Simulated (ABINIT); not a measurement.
# CrN (P6_3/mmc) in ABINIT: single point with LDA+U

Aim: the single point of CrN with LDA+U.

Everything below comes from runs of ABINIT 10.8.3 (patched build). Logs are shortened: lines on timing, memory, paths and dates and some standing lists are left out, and cuts for length are marked. The log counts tension as positive stress, the text compression.

### 1 The structure

The structure is hexagonal, space group P6_3/mmc (No. 194). The conventional cell has a = 3.247 Å, b = 3.247 Å, c = 4.525 Å, α = 90.00°, β = 90.00°, γ = 120.00°. Cr (site symmetry -3m) has 6 N at 2.19 Å and 2 Cr at 2.26 Å as nearest neighbours. Around N (site symmetry -6m2) lie 6 Cr at 2.19 Å.

The cell comes from a database or a generator and needn't be the stable form of this composition.

### 2 Single point, LDA+U, collinear spin, antiferromagnetic start

File run.abi:

```
# Pseudopotentials
pp_dirpath "./"
pseudos "Cr.LDA_PW-JTH.xml, N.LDA_PW-JTH.xml"

# Structure
acell 3*1.0 Angstrom
rprim
     3.2467063400     0.0000000000     0.0000000000
    -1.6233531700     2.8117301700     0.0000000000
     0.0000000000     0.0000000000     4.5251137800
ntypat 2
znucl 24 7
natom 4
typat 1 1 2 2
xred
     0.0000000000     0.0000000000     0.0000000000
     0.0000000000     0.0000000000     0.5000000000
     0.3333333333     0.6666666667     0.2500000000
     0.6666666667     0.3333333333     0.7500000000

# Plane-wave basis
ecut 22.0
pawecutdg 44.0

# k points
kptopt 1
ngkpt 7 7 4
nshiftk 1
shiftk 0.0 0.0 0.0

# Exchange and correlation
ixc 7

# Bands and occupations
nband 25
occopt 3
tsmear 0.05 eV

# Spin
nsppol 2
spinat
     0.0000000000     0.0000000000     3.0000000000
     0.0000000000     0.0000000000    -3.0000000000
     0.0000000000     0.0000000000     0.0000000000
     0.0000000000     0.0000000000     0.0000000000

# DFT+U
usepawu 1
lpawu 2 -1
upawu 6.0 0.0 eV
jpawu 0.9 0.0 eV

# SCF cycle
nstep 100
tolvrs 1.0e-9

# Output
iomode 3
prtwf 0
prtden 0
prteig 0
prtebands 0
enunit 2
```

Potentials or basis: JTH PAW LDA v2.0.

On the command line:

```
> abinit run.abi > log 2>&1
```

run.abo:

```text
.Version 10.8.3 of ABINIT
 Magnetic group, Shubnikov type III
 Fedorov space group P6_3/m m c (#194); Bravais hP (primitive hexag.)
 Magnetic point group 6'/m'm'm (# 49)
================================================================================
 Values of the parameters that define the memory need of the present run
     intxc =       0    ionmov =       0      iscf =      17    lmnmax =      18
     lnmax =       6     mgfft =      40  mpssoang =       3    mqgrid =    3001
     natom =       4  nloc_mem =       2    nspden =       2   nspinor =       1
    nsppol =       2      nsym =      24    n1xccc =       1    ntypat =       2
    occopt =       3   xclevel =       1
       mpw =        1390          nfft =       29160          nkpt =          28
 PAW method is used; the additional fine FFT grid is defined by:
   mgfftf=        54    nfftf =     86400
================================================================================
================================================================================

--------------------------------------------------------------------------------
------------- Echo of variables that govern the present computation ------------
--------------------------------------------------------------------------------
 -outvars: echo values of preprocessed input variables --------
            acell      1.8897261259E+00  1.8897261259E+00  1.8897261259E+00 Bohr
              amu      5.19961000E+01  1.40067400E+01
             ecut      2.20000000E+01 Hartree
           enunit           2
              ixc           7
            jpawu      3.30743900E-02  0.00000000E+00 Hartree
         kptrlatt        7    0    0      0    7    0      0    0    4
          kptrlen      3.42049029E+01
            lpawu           2      -1
            natom           4
            nband          25
            ngfft          27      27      40
          ngfftdg          40      40      54
             nkpt          28
           nspden           2
           nsppol           2
            nstep         100
             nsym          24
           ntypat           2
           occopt           3
        pawecutdg      4.40000000E+01 Hartree
           prtden           0
        prtebands           0
           prteig           0
            prtwf           0
        ptgroupma          49
            rprim      3.2467063400E+00  0.0000000000E+00  0.0000000000E+00
                      -1.6233531700E+00  2.8117301700E+00  0.0000000000E+00
                       0.0000000000E+00  0.0000000000E+00  4.5251137800E+00
          spgroup         194
           spinat      0.0000000000E+00  0.0000000000E+00  3.0000000000E+00
                       0.0000000000E+00  0.0000000000E+00 -3.0000000000E+00
                       0.0000000000E+00  0.0000000000E+00  0.0000000000E+00
                       0.0000000000E+00  0.0000000000E+00  0.0000000000E+00
           tolvrs      1.00000000E-09
           tsmear      1.83746611E-03 Hartree
            typat      1  1  2  2
[... 271 lines left out ...]
   1.00000    1.00000    0.99958    0.00021    0.00021    0.00000    0.00000    0.00000
   0.00000
 prteigrs : prtvol=0 or 1, do not print more k-points.

 Fermi (or HOMO) energy (eV) =   8.71091   Average Vxc (eV)= -12.50381
 Eigenvalues (   eV  ) for nkpt=  28  k points, SPIN UP:
 kpt#   1, nband= 25, wtk=  0.00510, kpt=  0.0000  0.0000  0.0000 (reduced coord)
 -64.87184  -62.03366  -36.85751  -36.41148  -36.41148  -33.83470  -33.63944  -33.63944
  -7.22855   -4.45164    1.79717    3.47949    3.47949    4.16170    4.31189    4.31189
   7.29164    7.29164    8.32241    9.13468    9.13468   11.36852   11.36852   12.45181
  13.27434
 prteigrs : prtvol=0 or 1, do not print more k-points.

 Eigenvalues (   eV  ) for nkpt=  28  k points, SPIN DOWN:
 kpt#   1, nband= 25, wtk=  0.00510, kpt=  0.0000  0.0000  0.0000 (reduced coord)
 -64.87185  -62.03365  -36.85752  -36.41150  -36.41150  -33.83469  -33.63943  -33.63943
  -7.22855   -4.45164    1.79716    3.47949    3.47949    4.16170    4.31188    4.31188
   7.29164    7.29164    8.32240    9.13468    9.13468   11.36853   11.36853   12.45182
  13.26818
 prteigrs : prtvol=0 or 1, do not print more k-points.

--- !EnergyTerms
iteration_state     : {dtset: 1, }
comment             : Components of total free energy in Hartree
kinetic             :  4.18125169767125E+01
hartree             :  4.29423500460042E+01
xc                  : -1.45404377042315E+01
Ewald energy        : -1.38210370825770E+02
psp_core            :  8.08550669869434E+00
local_psp           : -1.26315759304593E+02
PAW spherical_terms : -8.64108336754934E+00
internal            : -1.94867277480732E+02
'-kT*entropy'       : -1.45395328345871E-07
total_energy        : -1.94867277626128E+02
total_energy_eV     : -5.30260875818737E+03
...

--- !EnergyTermsDC
iteration_state     : {dtset: 1, }
comment             : '"Double-counting" decomposition of free energy'
band_energy         : -2.26200975015780E+01
Ewald energy        : -1.38210370825770E+02
psp_core            :  8.08550669869434E+00
xc_dc               : -3.91053082422820E+01
PAW spherical_terms : -3.01700882106843E+00
internal            : -1.94867278692004E+02
'-kT*entropy'       : -1.45395328345871E-07
total_energy_dc     : -1.94867278837399E+02
total_energy_dc_eV  : -5.30260879114775E+03
...

--- !EnergyTermsWithPAWCore
iteration_state     : {dtset: 1, }
comment             : 'Components of total free energy, including PAW core contributions'
Total energy        : -2.20626779876008E+03
Total energy DC     : -2.20626779997135E+03
Total energy (eV)   : -6.00356052341308E+04
Total energy DC (eV): -6.00356052670912E+04
...

 Cartesian components of stress tensor (hartree/bohr^3)
  sigma(1 1)=  1.70034321E-03  sigma(3 2)=  0.00000000E+00
  sigma(2 2)=  1.70034319E-03  sigma(3 1)=  0.00000000E+00
  sigma(3 3)= -1.06497971E-03  sigma(2 1)=  0.00000000E+00

-Cartesian components of stress tensor (GPa)         [Pressure= -2.2906E+01 GPa]
- sigma(1 1)=  5.00258243E+01  sigma(3 2)=  0.00000000E+00
- sigma(2 2)=  5.00258237E+01  sigma(3 1)=  0.00000000E+00
- sigma(3 3)= -3.13327850E+01  sigma(2 1)=  0.00000000E+00

== END DATASET(S) ==============================================================
================================================================================

 -outvars: echo values of variables after computation  --------
            acell      1.8897261259E+00  1.8897261259E+00  1.8897261259E+00 Bohr
           etotal     -1.9486727884E+02
            fcart     -7.0219420617E-28 -4.0541201382E-28 -0.0000000000E+00
                      -7.0219420617E-28 -4.0541201382E-28 -0.0000000000E+00
                       2.1065826185E-27  4.4595321520E-27 -0.0000000000E+00
                      -7.0219420617E-28 -3.6487081244E-27 -0.0000000000E+00
            rprim      3.2467063400E+00  0.0000000000E+00  0.0000000000E+00
                      -1.6233531700E+00  2.8117301700E+00  0.0000000000E+00
                       0.0000000000E+00  0.0000000000E+00  4.5251137800E+00
           strten      1.7003432070E-03  1.7003431867E-03 -1.0649797145E-03
                       0.0000000000E+00  0.0000000000E+00  0.0000000000E+00
           xangst      0.0000000000E+00  0.0000000000E+00  0.0000000000E+00
                       0.0000000000E+00  0.0000000000E+00  2.2625568900E+00
                      -1.0719709643E-16  1.8744867800E+00  1.1312784450E+00
                       1.6233531700E+00  9.3724339000E-01  3.3938353350E+00
             xred      0.0000000000E+00  0.0000000000E+00  0.0000000000E+00
                       0.0000000000E+00  0.0000000000E+00  5.0000000000E-01
                       3.3333333333E-01  6.6666666667E-01  2.5000000000E-01
                       6.6666666667E-01  3.3333333333E-01  7.5000000000E-01
 Calculation completed.
```

Run time: 55 s. Hardware: 1 thread of AMD EPYC 9R45 (Zen 5), shared host; peak memory 0.14 GiB.

Results:

- Free energy: -5302.6088 eV
- Band gap on the k mesh: 0.81 eV, direct
- Net moment: 0.00 μB per cell
- Site moments: Cr +2.66, -2.66; N +0.00 μB
- Valence electrons inside the program's atomic spheres: Cr 12.02; N 2.49

Levels at points of the mesh, in eV from the valence-band top:
Spin up:
```csv
k point,band 15,band 16,band 17,band 18,band 19,band 20,band 21,band 22,band 23,band 24
"(0.00, 0.00, 0.00)",-4.01,-4.01,-1.03,-1.03,0.00,0.81,0.81,3.05,3.05,4.13
"(0.00, 0.00, 0.50)",-3.22,-3.18,-3.08,-3.08,-1.73,1.89,2.43,2.43,2.74,2.74
```
Spin down:
```csv
k point,band 17,band 18,band 19,band 20,band 21,band 22
"(0.00, 0.00, 0.00)",-1.03,-1.03,0.00,0.81,0.81,3.05
"(0.00, 0.00, 0.50)",-3.08,-3.08,-1.73,1.89,2.43,2.43
```

Eigenvalues of the final occupation matrices:
| site | spin | trace | eigenvalues |
| --- | --- | --- | --- |
| atom 1 | 1 | 3.14 | 0.27 0.27 0.83 0.89 0.89 |
| atom 1 | 2 | 0.50 | 0.03 0.03 0.11 0.16 0.16 |
| atom 2 | 1 | 0.50 | 0.03 0.03 0.11 0.16 0.16 |
| atom 2 | 2 | 3.14 | 0.27 0.27 0.83 0.89 0.89 |

Caveat: the cutoff is too short for stress, so the log's stress isn't used; an odd mesh through Γ misses points on the zone boundary, where band edges often lie.
